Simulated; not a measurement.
All numbers below come from DFT PBE, scalar-relativistic, plane waves, PAW. All cells share a 420 eV cutoff and Γ-centred k meshes spaced at most about 0.3 Å⁻¹ (about 0.25 or finer for metals, 2π included). No spin polarisation.

Each guess is relaxed in cell and atoms at zero pressure, on a coarse mesh first where it starts far from rest and then on a converged one. The steps can't lower the symmetry of the start, but it can rise. Energies are static (0 K, no zero-point motion).

Two unrelaxed guesses for ZrGe5:

A.

```
Zr Ge
1.0
     5.07285    0.00000    0.00000
     0.00000    5.07285    0.00000
     0.00000    0.00000    4.89899
Zr Ge
1 5
Direct
  0.50000 0.50000 0.50000
  0.78719 0.50000 0.00000
  0.21281 0.50000 0.00000
  0.50000 0.78719 0.00000
  0.50000 0.21281 0.00000
  0.00000 0.00000 0.50000
```

B.

```
Zr Ge
1.0
     5.41294    0.00000    0.00000
     0.00000    5.41294    0.00000
     0.00000    0.00000    4.41559
Zr Ge
1 5
Direct
  0.50000 0.50000 0.49695
  0.33751 0.00000 0.67236
  0.66249 0.00000 0.67236
  0.00000 0.33751 0.67236
  0.00000 0.66249 0.67236
  0.50000 0.50000 0.96305
```

Question: Do they relax into the same structure? If not, which is lower?

Answer: No. A ends lower, by 175 meV/atom. A: P4/mmm at 21.0 Å³/atom → P4/mmm at 25.3 Å³/atom; B: P4mm at 21.6 Å³/atom → P4/mmm at 30.9 Å³/atom. Counting Ge atoms around Zr (those within 1.25 times the shortest such distance or 1.15 times the sum of covalent radii, 1.27 where that leaves under three; a plus sign parts nearer from farther groups), the end of A has Zr 8 and the end of B has Zr 2+8. The end of A holds Ge–Ge pairs (shortest 2.39 Å); the end of B holds Ge–Ge nets (shortest 2.37 Å). End of A. Conventional cell: a = 6.346 Å, c = 3.765 Å. Zr is surrounded by 8 Ge at 2.73 Å; Ge on a site of symmetry m2m is surrounded by 1 Ge at 2.39 Å, 2 Zr at 2.73 Å, 2 Ge at 2.80 Å and 7 Ge at 3.77–3.96 Å; around Ge on a site of symmetry 4/mmm lie 18 Ge at 3.77–3.88 Å (long against the sum of covalent radii). End of B. Conventional cell: a = 5.903 Å, c = 5.323 Å. Zr has 2 Ge at 2.66 Å and 8 Ge at 3.18 Å; Ge on a site of symmetry m2m has 3 Ge at 2.37–2.50 Å and 2 Zr at 3.18 Å; Ge on a site of symmetry 4/mmm is surrounded by 2 Zr at 2.66 Å.

Ends held by symmetry can be saddle points. Neither end is the lowest form computed: that has Zr and Ge ordered on hcp sites, space group P-62m (No. 189) and lies 0.47 eV/atom below the better end. Even the lowest of the cells shown lies +0.46 eV/atom against the elements. Ge stands nearly free of neighbours here, and without spin polarisation the energy of such atoms comes out too high. Some candidate types were left out of the draw beforehand, so a known form may be missing.
